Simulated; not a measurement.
**Mg₂ZnO₃: zone-centre modes**

Method: DFT PBE, scalar-relativistic, plane waves, PAW. Cutoff 420 eV, 10×10×10 k-points (Γ-centred), fixed occupations. No spin polarisation. Phonons by linear response, acoustic sum rule imposed.

The cell, relaxed at this level:
```
Mg Zn O
1.0
    -1.51527    2.13802    4.53781
     1.51527   -2.13802    4.53781
     1.51527    2.13802   -4.53781
Mg Zn O
2 1 3
Direct
  0.16561 0.16561 0.00000
  0.83439 0.83439 0.00000
  0.50000 0.50000 0.00000
  0.00000 0.50000 0.50000
  0.67107 0.17107 0.50000
  0.32893 0.82893 0.50000
```

It was reached by relaxing an invented guess, and it needn't be the stable form of this composition.

Optical modes at Γ (transverse, no macroscopic field):
```csv
frequency (THz),degeneracy,IR intensity of the level ((D/Å)²/amu)
4.37,1,2.73
6.45,1,4.14
7.17,1,7.18
7.96,1,0.00
9.97,1,16.39
10.11,1,25.71
10.18,1,0.00
10.21,1,0.00
10.39,1,10.67
10.55,1,22.67
11.61,1,0.00
13.37,1,0.14
13.62,1,0.00
14.00,1,0.04
14.15,1,0.00
```

All 15 optical modes at Γ are real: no displacement of atoms at fixed cell lowers the energy to second order. Strains and modes at other wave vectors aren't tested by this run.

```
Electronic dielectric constant ε∞ (principal values) : 3.83, 3.86, 3.97
Static dielectric constant ε0 (principal values)     : 15.0, 15.4, 17.1
Refractive index √ε∞, mean                           : 1.97
Kohn–Sham gap on the mesh                            : 2.70 eV
Cost                                                 : 33 min on 1 thread of Intel(R) Xeon(R) 6975P-C (Granite Rapids), with other jobs on the host, peak memory 2.3 GiB
```

Born effective charges (e):
```csv
atom,Z*xx,Z*yy,Z*zz,mean
Mg (atom 1),2.03,2.02,2.12,2.06
Zn (atom 3),2.36,2.41,2.14,2.30
O (atom 4),-1.91,-2.48,-1.95,-2.11
O (atom 5),-2.26,-1.98,-2.22,-2.15
```
